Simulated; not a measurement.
These are results of an electronic-structure code, DFT PBE, scalar-relativistic, plane waves, PAW, not measurements. The screen uses 420 eV, coarse Γ-centred meshes (up to 0.6 Å⁻¹ on the start cell), Gaussian smearing of 0.2 eV, tolerances of 0.08 eV/Å and 0.8 GPa and 16 steps at most, with the symmetry of each start kept. No spin polarisation. Energies are free energies per atom, good to about 0.1 eV/atom between metallic cells, end volumes are rough, and groups of ends are read at 0.1 Å.

Two trial cells of Sc2Al3As3, not yet relaxed:

A.

```xyz
8
Lattice="4.1848 0.0000 0.0000 0.0000 4.1848 0.0000 0.0000 0.0000 9.3964" Properties=species:S:1:pos:R:3 pbc="T T T"
Sc    2.0924    2.0924    0.0062
Sc    2.0924    2.0924    3.8389
Al    2.0924    0.0000    1.5625
Al    0.0000    2.0924    1.5625
Al    0.0000    0.0000    0.0291
As    2.0924    2.0924    1.9248
As    2.0924    0.0000    4.8551
As    0.0000    2.0924    4.8551
```

B.

```xyz
8
Lattice="-2.8927 2.8927 4.8892 2.8927 -2.8927 4.8892 2.8927 2.8927 -4.8892" Properties=species:S:1:pos:R:3 pbc="T T T"
Sc    0.0000    2.8927    2.4446
Sc    2.8927    0.0000    2.4446
Al    0.0000    0.0000    0.0000
Al    0.0000    0.0000    3.1742
Al    0.0000    0.0000    6.6043
As    0.0000    0.0000    4.8892
As    0.0000    2.8927    0.0000
As    2.8927    0.0000    0.0000
```

Question: Which is lower as given, and which after relaxing?

Answer: As given, B is lower by 0.34 eV/atom. Relaxed, A is lower by 0.35 eV/atom, so the order turns round. A goes from P4mm at 20.6 Å³/atom to P4mm at 22.3 Å³/atom and gains 2.17 eV/atom. B goes from I4/mmm at 20.5 Å³/atom to I4/mmm at 21.8 Å³/atom and gains 1.47 eV/atom. The closest pair in A goes from Sc–As at 1.91 Å to Al–As at 2.60 Å. The closest pair in B goes from Al–As at 1.72 Å to Al–As at 2.55 Å. At the end: counting As atoms around Al and Sc (those within 1.25 times the shortest such distance or 1.15 times the sum of covalent radii, 1.27 where that leaves under three; the shortest distance is added where it exceeds 1.18 times the sum of covalent radii; a slash parts the counts of unlike sites), A has Sc 4/5, Al 2/4 from 3.4 Å and B has Sc 2, Al 1/4 from 2.9 Å. The lowest end among all the guesses of this search lies 0.30 eV/atom under the better of the two.

Cost: of two of the runs behind this (PBE cell relaxation; inputs of 8 atoms), the shorter took 56 s of wall time and the longer 3.1 min, on one thread of Arm Neoverse V1. Launch command: `dft run input.yaml --threads 1 --pin off --max-ram 2560MiB --backend cpu --events-out ev --progress --plain --runs-dir out`. The hosts were shared with other jobs. The program was a development build.
